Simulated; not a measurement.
**How far is this Zn₅CdS₆ from the hull?**

Theory: DFT PBE, scalar-relativistic, plane waves, PAW. Settings: cutoff 420 eV, Γ-centred meshes spaced at most about 0.3 Å⁻¹ (2π included), Gaussian smearing. No spin polarisation.

Energies over the elements count from the elements' standard structures at the same level, with no fitted energy shifts.

Temperature and zero-point effects are left out. The reference form of S is held partly by dispersion forces, which this level lacks.

The competitors are the elements and 10 reference phases of this chemical system (from databases or known types, among them Cd2S, CdS, CdS2, Zn3Cd, Zn3CdS4, ZnCd3S4, ZnCdS2, ZnS), relaxed at the same level; other known phases may be missing.

The candidate was reached from: Zn and Cd ordered on zinc blende sites.

```yaml
crystal:
  lattice:
    - [3.89665, 0.00000, 0.00000]
    - [-1.94832, 3.37460, 0.00000]
    - [0.00000, 0.00000, 19.22851]
  atoms:
    - { symbol: Zn, position: [0.00000, 0.00000, 0.00887] }
    - { symbol: Zn, position: [0.66667, 0.33333, 0.65790] }
    - { symbol: Zn, position: [0.00000, 0.00000, 0.49560] }
    - { symbol: Zn, position: [0.33333, 0.66667, 0.33329] }
    - { symbol: Zn, position: [0.66667, 0.33333, 0.17095] }
    - { symbol: Cd, position: [0.33333, 0.66667, 0.83047] }
    - { symbol: S, position: [0.00000, 0.00000, 0.88695] }
    - { symbol: S, position: [0.33333, 0.66667, 0.69800] }
    - { symbol: S, position: [0.66667, 0.33333, 0.53546] }
    - { symbol: S, position: [0.00000, 0.00000, 0.37316] }
    - { symbol: S, position: [0.33333, 0.66667, 0.21085] }
    - { symbol: S, position: [0.66667, 0.33333, 0.04851] }
```

Question: Is it stable, and against what?

Answer: Not stable. Its formation energy is -0.779 eV/atom. The lowest competing mixture at this composition is this:

| phase | space group | source | share of atoms | ΔE_f (eV/atom) |
| --- | --- | --- | --- | --- |
| CdS | P6_3mc (No. 186) | COD | 0.1667 | -0.660 |
| ZnS | F-43m (No. 216) | COD | 0.8333 | -0.822 |

The mixture lies at -0.795 eV/atom, and the candidate lies 16 meV/atom above it (17 meV/atom from unrounded values). The candidate matches no cell in the subsets of the Crystallography Open Database and the Materials Project at hand. That margin is within the range where metastable phases are often made. Whether it is a true minimum wasn't tested by phonons.
